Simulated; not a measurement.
# A plane-wave run on CaYO

input.yaml

```yaml
crystal:
  lattice:
    - [3.92630367, 0.03962831, -0.01538634]
    - [0.03962831, 4.00491789, 0.10582451]
    - [-0.0289643, 0.1992028, 7.47392174]
  atoms:
    - { symbol: "Y", position: [0.000328, 0.485559, 0.168969] }
    - { symbol: "Y", position: [0.499443, 0.012778, 0.837627] }
    - { symbol: O, position: [0.008167, 0.999815, 0.993035] }
    - { symbol: O, position: [0.465752, 0.509761, 0.001741] }
    - { symbol: Ca, position: [0.97044, 0.496305, 0.599324] }
    - { symbol: Ca, position: [0.524808, 0.000553, 0.35166] }
kpoints:
  mp_grid: { grid: [5, 5, 3], shift: [0.5, 0.5, 0.0] }
magnetization:
  spin_polarized: false
scf:
  occupations: { method: fermi_dirac, width: 0.0713 }
  lower_state_search: "off"
  max_iter: 200
hamiltonian:
  pseudopotentials: { kind: paw }
  xc: pbesol
basis:
  ecutwfc: 420
  fft_grid_basis: typed
output:
  forces: true
  stress: true
  eigenvalues: true
  populations: true
  elf: true
  write_potential: true
  volumetric_format: npy
  dos:
    e_range: [-12, 8]
    de: 0.05
    projected: { site_lists: { Ca: [Ca], O: [O], "Y": ["Y"] } }
checkpoint:
  read: saved_state
```

The saved state is an earlier solution for the same cell, perhaps on another mesh. 

Parts of the output:

```
Pseudopotentials: kind: paw
Pseudopotential: Y, paw, valence charge 11, recommended cutoff 420 eV (normal), Y.paw
Pseudopotential: O, paw, valence charge 6, recommended cutoff 420 eV (normal), O.paw
Pseudopotential: Ca, paw, valence charge 10, recommended cutoff 420 eV (normal), Ca.paw
Functional definition: PBEsol
  exchange = pbesol_x
  correlation = pbesol_c
Crystal: 6 atoms, lattice volume = 117.427 Å³
Basis set: ecut = 420 eV, 2299 PW (Γ), exchange–correlation on 54×54×100 points (8 copies of the dense FFT grid, shifted against one another)
Bands: 33, of which v1, the nominal top of the filled ones, is band 27 counted from 1 (26 counted from 0)
Symmetry: 1 space group operations
Space group: P1 (ITA 1), of the structure as read, at distance tolerance 4.9e-5 Å
k-points: 38 of 75 (time reversal used)
Initial density: read from a saved state, or passed on in memory by an earlier SCF of this step, an earlier step, the calling program or the single point that the run made first
Functional: x = pbesol(κ = 0.804, μ = 0.1235), c = pbesol(β = 0.046)
SCF iter   1: F=—  Δρ=4.82e-4  dr2=3.78e-4
SCF iter   2: F=—  Δρ=2.63e-4  dr2=1.32e-4
SCF iter   3: F=—  Δρ=1.65e-4  dr2=5.70e-5
SCF iter   4: F=—  Δρ=4.96e-5  dr2=4.52e-6
SCF iter   5: F=—  Δρ=1.79e-5  dr2=6.04e-7
SCF iter   6: F=—  Δρ=9.16e-6  dr2=1.19e-7
SCF iter   7: F=-12302.5455 eV  Δρ=6.83e-6  dr2=4.87e-8
Free energy (F): -12302.5455 eV
Harris-Foulkes:  -12302.5455 eV  (|F-HF|=3.55e-8)
Internal energy: -12302.4659 eV  (E = F + TS)
E sigma→0 (E₀):  -12302.5057 eV
Entropy (-TS):   -0.0796 eV (-13.264 meV/atom)
Fermi energy:    10.7401 eV
--- Per-component energies (eV) ---
  E_band       = -437.8250
  E_kinetic    = 1525.0895
  E_local      = -3378.3844  (includes V_loc(G=0)·N_el)
  E_nonlocal   = 330.6713
  E_hartree    = 1162.4389
  E_xc         = -765.1813
  E_vxc        = -929.8756  (∫ρ·V_xc dr)
  E_paw        = -7524.9887  (= ΣΔE_a)
  E_vpaw       = -310.2088  (= ΣTr[D̂ρ^β])
  E_aug_tail   = 0.0048  (compensation charges beyond the density's cutoff)
  E_ewald      = -3652.7217
  E_core_change = 0.6057  (= ΣΔE_core)
  E_smearing   = -0.0796  (= −TS)
--- Forces (eV/Å), atoms counted from 1 ---
  atom   1  Y      0.1050     0.4523    -4.7652
  atom   2  Y     -0.3425    -0.3072     3.8575
  atom   3  O     -0.8363     0.2653     0.3756
  atom   4  O      1.1407    -0.3635     0.2769
  atom   5  Ca     0.6231     0.3087    -0.4090
  atom   6  Ca    -0.6900    -0.3556     0.6642
--- Stress (GPa, compression-positive) ---
        8.5864      -1.5547      -0.8012
       -1.5547       7.6546      -0.5716
       -0.8012      -0.5716       3.2252
  P = ⅓ Tr σ = 6.4887 GPa (64.887 kbar)
```

Origin: a known structure type with other elements, at an estimated volume, so it need not be a known compound. Caveats: many states at the Fermi level without spin polarisation, so a magnetic state may lie lower; the k mesh is coarse if the cell is a metal; atoms or cell far from equilibrium.

Run time: the run behind this (6 atoms in its input) took 18 s of wall time on one thread (processor not recorded). The program was a development build.
